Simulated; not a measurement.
Computed with DFT PBE, scalar-relativistic, plane waves, PAW. All cells share a 420 eV cutoff and Γ-centred k meshes spaced at most about 0.3 Å⁻¹ (about 0.25 or finer for metals, 2π included). No spin polarisation.

The zero of energy is the elements' standard structures at the same level; no fitted shifts are applied.

Temperature and zero-point effects are left out. The comparison covers the computed candidates alone. Kohn–Sham gaps at this level usually fall short of measured ones. The reference form of Se is held partly by dispersion forces, which this level lacks.

A search for CdSe4 gave 10 distinct relaxed structures. Coordination counts Se atoms around Cd (those within 1.25 times the shortest such distance or 1.15 times the sum of covalent radii, 1.27 where that leaves under three). Cells relaxed within their symmetry can be saddle points.

Problem. What is the best candidate for CdSe4?

Solution. The one with space group P2_1/c (No. 14), reached from: a cell proposed by chemical analogy. It has a = 6.599 Å, b = 5.611 Å, c = 8.401 Å, β = 105.7°, 29.9 Å³/atom, a gap of 0.68 eV on the mesh. Around Cd lie 2 Se at 2.62 Å and 2 Se at 3.06 Å; around Se on its first site lie 2 Se at 2.37–2.44 Å; Se on its second site has 1 Se at 2.37 Å and 1 Cd at 2.62 Å. Its energy over the elements is −0.067 eV/atom. Whether it is stable depends on the other phases of the system, which aren't compared here. An observed structure of this formula, if there is one, may be missing.

```cif
data_structure
_symmetry_space_group_name_H-M 'P2_1/c'
_symmetry_Int_Tables_number 14
_cell_length_a 6.5988
_cell_length_b 5.6107
_cell_length_c 8.4012
_cell_angle_alpha 90.000
_cell_angle_beta 105.699
_cell_angle_gamma 90.000
_cell_volume 299.45
loop_
_atom_site_label
_atom_site_type_symbol
_atom_site_symmetry_multiplicity
_atom_site_Wyckoff_symbol
_atom_site_fract_x
_atom_site_fract_y
_atom_site_fract_z
_atom_site_occupancy
Cd1 Cd 2 a 0.00000 0.50000 0.50000 1
Se1 Se 4 e 0.66953 0.42958 0.08503 1
Se2 Se 4 e 0.20048 0.19557 0.80378 1
```

Problem. How much higher is the I4/m structure with 30.3 Å³/atom and coordination Cd 4 (reached from: MnAu4 type (I4/m))?

Solution. 61 meV/atom. It has no gap on its mesh. It holds Se–Se chains (shortest 2.52 Å).

Problem. How much higher is the R-3m structure with 23.2 Å³/atom and coordination Cd 6 (reached from: AgPt4 type (R-3m))?

Solution. 24 meV/atom. It has no gap on its mesh.
